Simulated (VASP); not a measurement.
# S (Fd-3m) in VASP: notebook

Runs on S. Level: PBE. Tasks: single point.

Everything below comes from runs of VASP 6.6.1. Logs are shortened: lines on timing, memory, paths and dates and some standing lists are left out, and cuts for length are marked.

**1. Starting point**

The structure is cubic, space group Fd-3m (No. 227). The conventional cell has a = 5.792 Å, b = 5.792 Å, c = 5.792 Å, α = 90.00°, β = 90.00°, γ = 90.00°. Around S (site symmetry -43m) lie 4 S at 2.51 Å.

This isn't the form of S at room conditions, which is orthorhombic, of S8 rings.

**2. Single point, PBE**

Contents of INCAR:

```
SYSTEM = S
PREC = Accurate ; ENCUT = 520
EDIFF = 1E-6 ; ISMEAR = -1
SIGMA = 0.05 ; LREAL = .FALSE.
LASPH = .TRUE. ; NELM = 80
ALGO = Normal ; ISIF = 2
LWAVE = .FALSE. ; LCHARG = .FALSE.
GGA = PE ; NBANDS = 13
```

Contents of KPOINTS:

```
regular mesh
0
G
  12 12 12
  0 0 0
```

Contents of POSCAR:

```
S
1.0
    0.0000000000      2.8960981134      2.8960981134
    2.8960981134      0.0000000000      2.8960981134
    2.8960981134      2.8960981134      0.0000000000
S
2
Direct
    0.0000000000      0.0000000000      0.0000000000
    0.2500000000      0.2500000000      0.2500000000
```

Potentials or basis: VASP PAW PBE potentials, release 64 (S).

On the command line:

```console
$ cat potpaw_PBE.64/S/POTCAR > POTCAR
$ mpirun -np 1 vasp_std > vasp.out
```

OUTCAR:

```text
SYSTEM = S
   PREC = Accurate
   ENCUT = 520
   EDIFF = 1E-6
   ISMEAR = -1
   LREAL = .FALSE.
   LASPH = .TRUE.
   NELM = 80
   ISIF = 2
   GGA = PE

 ion  position               nearest neighbor table
   1  0.000  0.000  0.000-   2 2.51   2 2.51   2 2.51   2 2.51
   2  0.250  0.250  0.250-   1 2.51   1 2.51   1 2.51   1 2.51

  LATTYP: Found a face centered cubic cell.
 ALAT       =     5.7921962268

  Lattice vectors:

 A1 = (   0.0000000000,   2.8960981134,   2.8960981134)
 A2 = (   2.8960981134,   0.0000000000,   2.8960981134)
 A3 = (   2.8960981134,   2.8960981134,   0.0000000000)

Analysis of symmetry for initial positions (statically):
=====================================================================
 Subroutine PRICEL returns:
 Original cell was already a primitive cell.

 Routine SETGRP: Setting up the symmetry group for a
 face centered cubic supercell.

 Subroutine GETGRP returns: Found 48 space group operations
 (whereof 24 operations were pure point group operations)
 out of a pool of 48 trial point group operations.

The static configuration has the point symmetry T_d .
 The point group associated with its full space group is O_h .

Analysis of symmetry for dynamics (positions and initial velocities):
=====================================================================
 Subroutine PRICEL returns:
 Original cell was already a primitive cell.

 Routine SETGRP: Setting up the symmetry group for a
 face centered cubic supercell.

 Subroutine GETGRP returns: Found 48 space group operations
 (whereof 24 operations were pure point group operations)
 out of a pool of 48 trial point group operations.

The dynamic configuration has the point symmetry T_d .
 The point group associated with its full space group is O_h .

 Subroutine INISYM returns: Found 48 space group operations
 (whereof 24 operations are pure point group operations),
 and found     1 'primitive' translations

----------------------------------------------------------------------------------------

                                     Primitive cell

  volume of cell :      48.5814

  direct lattice vectors                    reciprocal lattice vectors
     0.000000000  2.896098113  2.896098113    -0.172646085  0.172646085  0.172646085
     2.896098113  0.000000000  2.896098113     0.172646085 -0.172646085  0.172646085
     2.896098113  2.896098113  0.000000000     0.172646085  0.172646085 -0.172646085

  length of vectors
     4.095701230  4.095701230  4.095701230     0.299031790  0.299031790  0.299031790

  position of ions in fractional coordinates (direct lattice)
     0.000000000  0.000000000  0.000000000
     0.250000000  0.250000000  0.250000000

  ion indices of the primitive-cell ions
   primitive index   ion index
                 1           1
                 2           2

----------------------------------------------------------------------------------------

 KPOINTS: regular mesh

Automatic generation of k-mesh.
 Grid dimensions read from file:
 generate k-points for:   12   12   12

 Generating k-lattice:

  Cartesian coordinates                     Fractional coordinates (reciprocal lattice)
    -0.014387174  0.014387174  0.014387174     0.083333333  0.000000000  0.000000000
     0.014387174 -0.014387174  0.014387174     0.000000000  0.083333333  0.000000000
     0.014387174  0.014387174 -0.014387174     0.000000000  0.000000000  0.083333333

  Length of vectors
     0.024919316  0.024919316  0.024919316

  Shift w.r.t. Gamma in fractional coordinates (k-lattice)
     0.000000000  0.000000000  0.000000000

 Subroutine IBZKPT returns following result:
 ===========================================

 Found     72 irreducible k-points:

 Following reciprocal coordinates:
            Coordinates               Weight
  0.000000  0.000000  0.000000      1.000000
  0.083333  0.000000  0.000000      8.000000
  0.166667  0.000000  0.000000      8.000000
  0.250000  0.000000  0.000000      8.000000
  0.333333  0.000000  0.000000      8.000000
  0.416667  0.000000  0.000000      8.000000
[... 16 lines left out ...]
  0.500000  0.166667  0.000000     24.000000
 -0.416667  0.166667  0.000000     24.000000
 [... further k-points ...]
   k-points           NKPTS =     72   k-points in BZ     NKDIM =     72   number of bands    NBANDS=     13
   number of dos      NEDOS =    301   number of ions     NIONS =      2
   total plane-waves  NPLWV =  27000
   dimension x,y,z NGX =    30 NGY =   30 NGZ =   30
   dimension x,y,z NGXF=    60 NGYF=   60 NGZF=   60
   ions per type =               2
   NGX,Y,Z   is equivalent  to a cutoff of  12.18, 12.18, 12.18 a.u.
   NGXF,Y,Z  is equivalent  to a cutoff of  24.35, 24.35, 24.35 a.u.
 SYSTEM =  S
   PREC   = accura    normal or accurate (medium, high low for compatibility)
   ISTART =      0    job   : 0-new  1-cont  2-samecut
   ICHARG =      2    charge: 1-file 2-atom 10-const
   ISPIN  =      1    spin polarized calculation?
   LNONCOLLINEAR =      F non collinear calculations
   LSORBIT =      F    spin-orbit coupling
   LASPH  =      T    aspherical Exc in radial PAW
   ENCUT  =  520.0 eV  38.22 Ry    6.18 a.u.   7.62  7.62  7.62*2*pi/ulx,y,z
   NELM   =     80;   NELMIN=  2; NELMDL= -5     # of ELM steps
   EDIFF  = 0.1E-05   stopping-criterion for ELM
   LREAL  =      F    real-space projection
[... 7 lines left out ...]
   TEBEG  =    0.0;   TEEND  =   0.0 temperature during run
   PSTRESS=    0.0 pullay stress
   NELECT =      12.0000    total number of electrons
   NUPDOWN=      -1.0000    fix difference up-down
   EMIN   =  10.00;   EMAX   =-10.00  energy-range for DOS
   EFERMI =   0.00;   METHOD = LEGACY
   ISMEAR =    -1;   SIGMA  =   0.05  broadening in eV -4-tet -1-fermi 0-gaus
   EFERMI_NEDOS =   21; number of points for ismear=-14 and -15
   IALGO  =     38    algorithm
   IMIX   =      4    mixing-type and parameters
     AMIX     =   0.40;   BMIX     =  1.00
     AMIX_MAG =   1.60;   BMIX_MAG =  1.00
  volume/ion in A,a.u.               =      24.29       163.92
  Fermi-wavevector in a.u.,A,eV,Ry     =   1.027177  1.941083 14.355408  1.055093
  Thomas-Fermi vector in A             =   2.161108
   LORBIT       =      0    0 simple, 1 ext, 2 COOP (PROOUT), +10 PAW based schemes
   GGA     = PE    functional components
   LHFCALC =     F    Hartree Fock is set to
   AEXX    =    0.0000 exact exchange contribution
   IVDW    =     0    specifies the selected vdW correction
   LEPSILON=     F    determine dielectric tensor
   LRPA    =     F    only Hartree local field effects (RPA)
 non-spin polarized calculation
  energy-cutoff  :      520.00
  volume of cell :       48.58
 maximum number of plane-waves:      1323
   NGX = 15   NGY = 15   NGZ = 15

 number of electron      11.9999997 magnetization

 Free energy of the ion-electron system (eV)
  ---------------------------------------------------
  ext. energy  EPLUGINS =         0.00000000
  ---------------------------------------------------
  free energy    TOTEN  =        -6.25342560 eV

  energy without entropy =       -6.23658214  energy(sigma->0) =       -6.24500387

 E-fermi :   3.4213     XC(G=0):  -8.6942

 val. band max:        3.4131207658   @ k =  -0.3333   0.3333   0.0000
 cond. band min:       3.4427860360   @ k =   0.3333   0.0000   0.0000
 fundamental gap:      0.0296652702
 Fermi energy:         3.4212546858

 k-point     1 :       0.0000    0.0000    0.0000
  band No.  band energies     occupation
      1     -12.2930      2.00000
      2      -5.6808      2.00000
      3      -0.3917      2.00000
      4      -0.3917      2.00000
      5      -0.3917      2.00000
      6       2.5098      2.00000
      7       2.5098      2.00000
      8       2.5098      2.00000
      9       9.0386      0.00000
     10      11.3028      0.00000
     11      11.3028      0.00000
     12      13.9785      0.00000
     13      13.9785      0.00000

 k-point     2 :       0.0833    0.0000    0.0000
  band No.  band energies     occupation
      1     -12.2367      2.00000
      2      -5.8640      2.00000
      3      -0.4620      2.00000
      4      -0.4620      2.00000
      5      -0.3766      2.00000
      6       2.6149      2.00000
      7       2.6149      2.00000
      8       2.6205      2.00000
      9       9.2638      0.00000
     10      11.1317      0.00000
     11      11.1317      0.00000
     12      13.8135      0.00000
     13      14.3668      0.00000

 k-point     3 :       0.1667    0.0000    0.0000
  band No.  band energies     occupation
      1     -12.0722      2.00000
      2      -6.3431      2.00000
      3      -0.6325      2.00000
      4      -0.6325      2.00000
      5      -0.3956      2.00000
      6       2.8759      1.99996
      7       2.8759      1.99996
      8       2.9943      1.99961
      9       9.8212      0.00000
     10      10.8691      0.00000
     11      10.8691      0.00000
     12      13.5428      0.00000
     13      15.2297      0.00000

 k-point     4 :       0.2500    0.0000    0.0000
  band No.  band energies     occupation
      1     -11.8142      2.00000
      2      -6.9749      2.00000
      3      -0.8296      2.00000
      4      -0.8296      2.00000
      5      -0.5026      2.00000
      6       3.1832      1.98304
      7       3.1832      1.98303
      8       3.6341      0.02795
      9      10.3840      0.00000
     10      10.8003      0.00000
     11      10.8003      0.00000
     12      13.4697      0.00000
     13      15.8553      0.00000

 k-point     5 :       0.3333    0.0000    0.0000
  band No.  band energies     occupation
      1     -11.4977      2.00000
      2      -7.6198      2.00000
      3      -0.9986      2.00000
      4      -0.9986      2.00000
      5      -0.6481      2.00000
      6       3.4428      0.78795
      7       3.4428      0.78795
      8       4.4096      0.00000
      9      10.6705      0.00000
     10      11.0379      0.00000
     11      11.0379      0.00000
     12      13.1217      0.00000
     13      15.2093      0.00000

 k-point     6 :       0.4167    0.0000    0.0000
  band No.  band energies     occupation
      1     -11.2007      2.00000
      2      -8.1357      2.00000
      3      -1.1092      2.00000
      4      -1.1092      2.00000
      5      -0.7627      2.00000
      6       3.6048      0.04960
      7       3.6048      0.04960
      8       5.0926      0.00000
      9      10.8147      0.00000
     10      11.5628      0.00000
     11      11.5628      0.00000
     12      12.2091      0.00000
     13      14.0986      0.00000

 k-point     7 :       0.5000    0.0000    0.0000
  band No.  band energies     occupation
      1     -11.0679      2.00000
      2      -8.3449      2.00000
      3      -1.1475      2.00000
      4      -1.1475      2.00000
      5      -0.8050      2.00000
      6       3.6584      0.01726
      7       3.6584      0.01726
      8       5.3797      0.00000
      9      10.9560      0.00000
     10      11.6837      0.00000
     11      11.9999      0.00000
     12      11.9999      0.00000
     13      13.4401      0.00000
[... 193 lines left out ...]
 k-point    20 :       0.2500    0.1667    0.0000
  band No.  band energies     occupation
      1     -11.7958      2.00000
      2      -6.9867      2.00000
      3      -1.2254      2.00000
      4      -1.1716      2.00000
      5       0.5576      2.00000
      6       2.1231      2.00000
      7       3.7503      0.00277
      8       3.8164      0.00074
      9       9.5494      0.00000
     10      10.6581      0.00000
     11      11.8951      0.00000
     12      14.5660      0.00000
     13      14.9954      0.00000

 k-point    21 :       0.3333    0.1667    0.0000
  band No.  band energies     occupation
      1     -11.5124      2.00000
      2      -7.5514      2.00000
      3      -1.5466      2.00000
      4      -1.3265      2.00000
      5       0.6208      2.00000
      6       2.4296      2.00000
      7       4.0371      0.00001
      8       4.2990      0.00000
      9       9.5855      0.00000
     10      10.9726      0.00000
     11      12.0691      0.00000
     12      14.5966      0.00000
     13      14.8434      0.00000

 k-point    22 :       0.4167    0.1667    0.0000
  band No.  band energies     occupation
      1     -11.1869      2.00000
      2      -8.1082      2.00000
      3      -1.8485      2.00000
      4      -1.4077      2.00000
      5       0.5806      2.00000
      6       2.8893      1.99995
      7       4.1892      0.00000
      8       4.7522      0.00000
      9       9.8968      0.00000
     10      10.8470      0.00000
     11      12.3708      0.00000
     12      13.9291      0.00000
     13      13.9693      0.00000

 k-point    23 :       0.5000    0.1667    0.0000
  band No.  band energies     occupation
      1     -10.9191      2.00000
      2      -8.5113      2.00000
      3      -2.0626      2.00000
      4      -1.4056      2.00000
      5       0.5135      2.00000
      6       3.3018      1.83194
      7       4.1894      0.00000
      8       5.0908      0.00000
      9       9.9665      0.00000
     10      10.9589      0.00000
     11      12.1407      0.00000
     12      13.4804      0.00000
     13      13.8196      0.00000

 k-point    24 :      -0.4167    0.1667    0.0000
  band No.  band energies     occupation
      1     -10.8773      2.00000
      2      -8.5704      2.00000
      3      -2.1519      2.00000
      4      -1.3214      2.00000
      5       0.4598      2.00000
      6       3.5497      0.14241
      7       4.0511      0.00001
      8       5.1296      0.00000
      9       9.8932      0.00000
     10      11.3120      0.00000
     11      11.4531      0.00000
     12      13.4411      0.00000
     13      14.6877      0.00000

 [... further k-points ...]
[... 5 lines left out ...]
  --------------------------------------------------------------------------------------
  -------------------------------------------------------------------------------------
  Total       -0.0221439     -0.0221439     -0.0221439      0.0000000      0.0000000      0.0000000
  in kB       -0.7302887     -0.7302887     -0.7302887      0.0000000      0.0000000      0.0000000
  external PRESSURE =      -0.7302887 kB  Pullay stress =       0.0000000 kB

 VOLUME and BASIS-vectors are now :
 -----------------------------------------------------------------------------
  energy-cutoff  :      520.00
  volume of cell :       48.58
      direct lattice vectors                 reciprocal lattice vectors
     0.000000000  2.896098113  2.896098113    -0.172646085  0.172646085  0.172646085
     2.896098113  0.000000000  2.896098113     0.172646085 -0.172646085  0.172646085
     2.896098113  2.896098113  0.000000000     0.172646085  0.172646085 -0.172646085

 POSITION                                       TOTAL-FORCE (eV/Angst)
 -----------------------------------------------------------------------------------
      0.00000      0.00000      0.00000         0.000000      0.000000      0.000000
      1.44805      1.44805      1.44805        -0.000000     -0.000000     -0.000000
 -----------------------------------------------------------------------------------
    total drift:                                0.000000     -0.000000      0.000000

  FREE ENERGIE OF THE ION-ELECTRON SYSTEM (eV)
  ---------------------------------------------------
  free  energy   TOTEN  =        -6.2534256042 eV

  energy  without entropy=       -6.2365821400  energy(sigma->0) =       -6.24500387
```

Run time: 19 s. Hardware: 1 thread of Intel Xeon Platinum 8488C (Sapphire Rapids), shared host; peak memory 0.17 GiB.

What came out:

```yaml
Free_energy: -6.2534 eV
Pressure: -0.1 GPa
Band_gap_on_the_k_mesh: none (metal or under the smearing width)
```

**3. Single point, PBE (volume scaled by 0.96)**

Contents of INCAR:

```
SYSTEM = S
PREC     = Accurate       ! precision mode
ENCUT    = 520            ! plane-wave cutoff, eV
EDIFF    = 1E-6           ! SCF threshold, eV
ISMEAR   = -1             ! smearing method
SIGMA    = 0.05           ! smearing width, eV
LREAL    = .FALSE.        ! projectors in reciprocal space
LASPH    = .TRUE.         ! aspherical terms in the spheres
NELM     = 60             ! most SCF steps
ALGO     = Fast           ! electronic algorithm
ISIF     = 2              ! what is computed and relaxed
LWAVE    = .FALSE.        ! write WAVECAR
LCHARG   = .FALSE.        ! write CHGCAR
GGA      = PE             ! functional
NBANDS   = 13             ! bands
```

KPOINTS is that of step 2.

Contents of POSCAR:

```
S
1.0
    0.0000000000      2.8569568543      2.8569568543
    2.8569568543      0.0000000000      2.8569568543
    2.8569568543      2.8569568543      0.0000000000
S
2
Direct
    0.0000000000      0.0000000000      0.0000000000
    0.2500000000      0.2500000000      0.2500000000
```

Potentials or basis: VASP PAW PBE potentials, release 64 (S).

On the command line:

```console
$ cat potpaw_PBE.64/S/POTCAR > POTCAR
$ mpirun -np 1 vasp_std > vasp.out
```

Wall time 20 s (1 thread of Intel Xeon Platinum 8488C (Sapphire Rapids), shared host); peak memory 0.17 GiB.

The run converged. Its results:

| Property | Result |
| --- | --- |
| Free energy | -6.2426 eV |
| Pressure | 1.8 GPa |
| Band gap on the k mesh | none (metal or under the smearing width) |

Levels at points of the mesh, in eV from the Fermi level:
```tsv
k point	band 4	band 5	band 6	band 7	band 8	band 9
(0.00, 0.00, 0.00)	-3.98	-3.98	-0.99	-0.99	-0.99	5.63
(0.50, 0.00, 0.00)	-4.77	-4.34	0.21	0.21	2.14	7.54
(0.50, 0.50, 0.00)	-5.67	-2.04	-2.04	2.43	2.43	6.83
```
